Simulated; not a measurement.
Input

```yaml
crystal:
  lattice:
    - [-1.4102138889, 1.4102138889, 1.4102138889]
    - [1.4102138889, -1.4102138889, 1.4102138889]
    - [1.4102138889, 1.4102138889, -1.4102138889]
  atoms:
    - { symbol: Ni, position: [0.0, 0.0, 0.0], spin: 0.607 }
hamiltonian:
  xc: revpbe
  pseudopotentials:
    kind: paw
    paw:
      Ni: "pseudopotentials/Ni.paw"
basis:
  ecutwfc: 420
  fft_grid_basis: typed
kpoints:
  mp_grid: { grid: [18, 18, 18], shift: [0, 0, 0] }
magnetization:
  spin_polarized: true
scf:
  occupations: { method: fermi_dirac, width: 0.05 }
  lower_state_search: "off"
output:
  stress: true
  write_density: true
  write_potential: true
  elf: true
  volumetric_format: npy
```

and its output:

```
Engine: dft, aarch64-unknown-linux-gnu
Pseudopotentials: kind: paw
Pseudopotential: Ni, paw, valence charge 18, recommended cutoff 420 eV (normal) 
Functional definition: revPBE
  parameter kappa = 1.245
  parameter beta = 0.06672455060314922
  exchange = pbe_x(kappa = kappa, mu = beta*pi^2/3)
  correlation = pbe_c(beta = beta)
Crystal: 1 atoms, lattice volume = 11.218 Å³
Basis set: ecut = 420 eV, 225 PW (Γ)
Bands: 14, of which v1, the nominal top of the filled ones, is band 9 counted from 1 (8 counted from 0)
Symmetry: 48 space group operations
Space group: Im-3m (ITA 229), of the structure as read, at distance tolerance 2.2e-5 Å
Magnetic group: BNS 229.140 (UNI 1642), of the structure as read, at distance tolerance 2.2e-5 Å
k-points: 195 of 5832
Non-local potential: Ni, projectors of the file, l = 0: 3, l = 1: 2, l = 2: 3, l = 3: 1
PAW form: soft (Blöchl's): semilocal exchange-correlation on the pseudo side does not see the compensation charge
PAW frozen core: Ni, regenerated for the run's functional, and the local potential with it (the file was generated under x = pbe(κ = 0.804, μ = 0.2195149727645171), c = pbe(β = 0.06672455060314922))
PAW one-centre angular grid: Ni, 590 points (default); XC on 64 Gauss nodes
Initial density: superposition of atomic densities (chi_scale 0.1, normalization cell)
Starting moments: Σ|m| = 0.607 μB on 1 of 1 site
Initial wavefunctions: pseudopotential atomic-orbital guess
Functional: x = revpbe(κ = 1.245, μ = 0.2195149727645171), c = pbe(β = 0.06672455060314922)
iter 1 solved again at ethr=9.72e-4 eV; its pass at ethr=3.10e-3 eV (dr2=1.75e-1 eV) is discarded
SCF iter   1: F=—  HF=-5843.202854 eV  |F-HF|=—  |Δ(HF+E_count)|=         —  Δρ=3.35e-2 (↑3.35e-2 ↓2.56e-2)  dr2=1.73e-1  dr2_m=7.82e-3  M=0.539 μB ∫|m|=0.556 μB  β_m=0.30  ethr=9.72e-4  ⟨swp⟩=1.0  Hψ=36811  notcnv=0
SCF iter   2: F=—  HF=-5843.195331 eV  |F-HF|=—  |Δ(HF+E_count)|=   7.52e-3  Δρ=1.61e-2 (↑3.83e-3 ↓1.61e-2)  dr2=1.07e-2  dr2_m=6.69e-3  M=0.550 μB ∫|m|=0.576 μB  β_m=1.00  ethr=9.59e-4  ⟨swp⟩=2.4  Hψ=8959  notcnv=0
SCF iter   3: F=—  HF=-5843.194479 eV  |F-HF|=—  |Δ(HF+E_count)|=   8.52e-4  Δρ=1.02e-2 (↑1.02e-2 ↓6.52e-3)  dr2=8.66e-3  dr2_m=1.28e-3  M=0.550 μB ∫|m|=0.601 μB  β_m=1.00  ethr=5.94e-5  ⟨swp⟩=2.3  Hψ=11602  notcnv=0  defer=31
SCF iter   4: F=—  HF=-5843.198134 eV  |F-HF|=—  |Δ(HF+E_count)|=   3.65e-3  Δρ=2.51e-3 (↑2.51e-3 ↓1.91e-3)  dr2=3.75e-5  dr2_m=4.82e-4  M=0.557 μB ∫|m|=0.616 μB  β_m=1.00  ethr=4.81e-5  ⟨swp⟩=2.4  Hψ=9893  notcnv=0  defer=83
SCF iter   5: F=—  HF=-5843.199760 eV  |F-HF|=—  |Δ(HF+E_count)|=   1.63e-3  Δρ=1.96e-3 (↑1.96e-3 ↓8.23e-4)  dr2=1.07e-4  dr2_m=1.88e-4  M=0.562 μB ∫|m|=0.625 μB  β_m=1.00  ethr=2.08e-7  ⟨swp⟩=2.3  Hψ=8702  notcnv=0  defer=83
SCF iter   6: F=—  HF=-5843.201135 eV  |F-HF|=—  |Δ(HF+E_count)|=   1.37e-3  Δρ=1.06e-3 (↑9.54e-4 ↓1.06e-3)  dr2=1.15e-6  dr2_m=1.03e-4  M=0.566 μB ∫|m|=0.632 μB  β_m=1.00  ethr=2.08e-7  ⟨swp⟩=2.2  Hψ=8354  notcnv=0  defer=83
SCF iter   7: F=—  HF=-5843.202092 eV  |F-HF|=—  |Δ(HF+E_count)|=   9.58e-4  Δρ=8.60e-4 (↑6.62e-4 ↓8.60e-4)  dr2=2.53e-6  dr2_m=5.93e-5  M=0.569 μB ∫|m|=0.637 μB  β_m=0.30  ethr=6.41e-9  ⟨swp⟩=2.1  Hψ=9107  notcnv=0  defer=84
Mixer restart at iter 7: flushing history
spin-set hold released at iteration 7 (site moments contracting): the magnetisation degrees of freedom join the quasi-Newton model from the next iteration; the mixer history was flushed
SCF iter   8: F=—  HF=-5843.202920 eV  |F-HF|=—  |Δ(HF+E_count)|=   8.27e-4  Δρ=1.12e-3 (↑1.02e-3 ↓1.12e-3)  dr2=9.07e-7  dr2_m=1.17e-4  M=0.571 μB ∫|m|=0.640 μB  β_m=0.52  ethr=6.41e-9  ⟨swp⟩=2.0  Hψ=9049  notcnv=0  defer=84
SCF iter   9: F=—  HF=-5843.203926 eV  |F-HF|=—  |Δ(HF+E_count)|=   1.01e-3  Δρ=1.34e-3 (↑6.21e-4 ↓1.34e-3)  dr2=3.12e-5  dr2_m=9.83e-5  M=0.578 μB ∫|m|=0.652 μB  β_m=0.80  ethr=5.04e-9  ⟨swp⟩=3.2  Hψ=11731  notcnv=0  defer=84
SCF iter  10: F=—  HF=-5843.204154 eV  |F-HF|=—  |Δ(HF+E_count)|=   2.29e-4  Δρ=2.03e-3 (↑2.03e-3 ↓1.92e-3)  dr2=9.56e-4  dr2_m=5.88e-7  M=0.580 μB ∫|m|=0.655 μB  β_m=0.52  ethr=5.04e-9  ⟨swp⟩=3.0  Hψ=12805  notcnv=0  defer=84  recentre
SCF iter  11: F=—  HF=-5843.203956 eV  |F-HF|=—  |Δ(HF+E_count)|=   1.98e-4  Δρ=7.77e-5 (↑7.77e-5 ↓6.84e-5)  dr2=9.89e-9  dr2_m=5.44e-7  M=0.581 μB ∫|m|=0.656 μB  β_m=0.76  ethr=5.04e-9  ⟨swp⟩=3.1  Hψ=12568  notcnv=0  defer=84
iter 12 did not close the SCF: its close was put off for a magnetic moment that had not settled (scf_convergence_deferred on its scf_iter line)
SCF iter  12: F=-5843.203956 eV  HF=-5843.203956 eV  |F-HF|=4.74e-8  |Δ(HF+E_count)|=   3.04e-7  Δρ=2.36e-5 (↑1.90e-5 ↓2.36e-5)  dr2=4.41e-9  dr2_m=4.07e-8  M=0.581 μB ∫|m|=0.657 μB  β_m=0.88  ethr=5.50e-11  ⟨swp⟩=9.0  Hψ=34420  notcnv=0
SCF iter  13: F=-5843.203956 eV  HF=-5843.203956 eV  |F-HF|=1.92e-9  |Δ(HF+E_count)|=   7.30e-8  Δρ=6.50e-6 (↑3.46e-6 ↓6.50e-6)  dr2=3.28e-9  dr2_m=1.27e-9  M=0.581 μB ∫|m|=0.657 μB  ethr=2.45e-11  ⟨swp⟩=4.5  Hψ=27571  notcnv=0
SCF 1 converged in 13 iterations: F = -5843.203956 eV  dr2 = 3.28e-9
SCF converged after 13 iterations
Magnetization: 0.5807 μB (9.2904 up, 8.7096 down)
Absolute magnetization: 0.6575 μB (∫|ρ↑−ρ↓|, with the PAW one-centre terms)
Spin contamination: 0.0066 ħ² per cell (⟨S²⟩ above its minimum at these occupations)
Per-site moments (μB) at R_I (Å): [(0.6156858662024782, 1.0075568683595628)]
Free energy (F): -5843.203956 eV
Harris-Foulkes:  -5843.203956 eV  (|F-HF|=1.92e-9)
Internal energy: -5843.190185 eV  (E = F + TS)
E sigma→0 (E₀):  -5843.197071 eV
Entropy (-TS):   -0.013771 eV (-13.771 meV/atom)
Fermi energy:    17.473930 eV
--- Per-component energies (eV) ---
  E_band       = -292.911980
  E_kinetic    = 281.647587
  E_local      = -3489.675234  (includes V_loc(G=0)·N_el)
  E_nonlocal   = 636.789776
  E_hartree    = 1456.958290
  E_xc         = -84.417711
  E_vxc        = -108.737661  (∫ρ·V_xc dr)
  E_paw        = -1634.494897  (= ΣΔE_a)
  E_vpaw       = -526.857975  (= ΣTr[D̂ρ^β])
  E_aug_tail   = 0.000571  (compensation charges beyond the density's cutoff)
  E_ewald      = -3009.967086
  E_core_change = -0.031482  (= ΣΔE_core)
  E_smearing   = -0.013771  (= −TS)
  E_closure    = 0.000000  (closes the sum)
  Σ components = -5843.203956   (vs F -5843.203956, Δ=0.00e0)
--- Stress (GPa, compression-positive) ---
        0.129088      -0.000000      -0.000000
        0.000000       0.129088      -0.000000
        0.000000      -0.000000       0.129088
  P = ⅓ Tr σ = 0.1291 GPa (1.291 kbar)
--- Band table (eV; the first three rows and the last of 390) ---
  k-point 0 ↑: bands = ["-86.0105", "-46.2277", "-46.2277", "-46.2277", "8.6942", "15.2113", "15.2113", "15.2113", "16.5854", "16.5854", "43.3647", "43.3647", "43.3647", "47.8960"]
  k-point 1 ↑: bands = ["-86.0095", "-46.2338", "-46.2298", "-46.2277", "8.8193", "15.1835", "15.2098", "15.2671", "16.5568", "16.5875", "42.2628", "43.1134", "43.1599", "46.9987"]
  k-point 2 ↑: bands = ["-86.0068", "-46.2513", "-46.2360", "-46.2275", "9.1894", "15.1038", "15.1998", "15.4302", "16.4858", "16.5946", "39.8522", "42.2505", "42.6833", "45.1174"]
  k-point 194 ↓: bands = ["-85.1876", "-45.6297", "-45.6297", "-45.6297", "13.7538", "13.7538", "17.9697", "17.9697", "17.9697", "27.0130", "27.0130", "27.0130", "32.7966", "32.7966"]
```

Time and hardware: the revPBE equation of state behind this took 4.6 s of wall time on 2 threads (processor not recorded). The program was a development build.
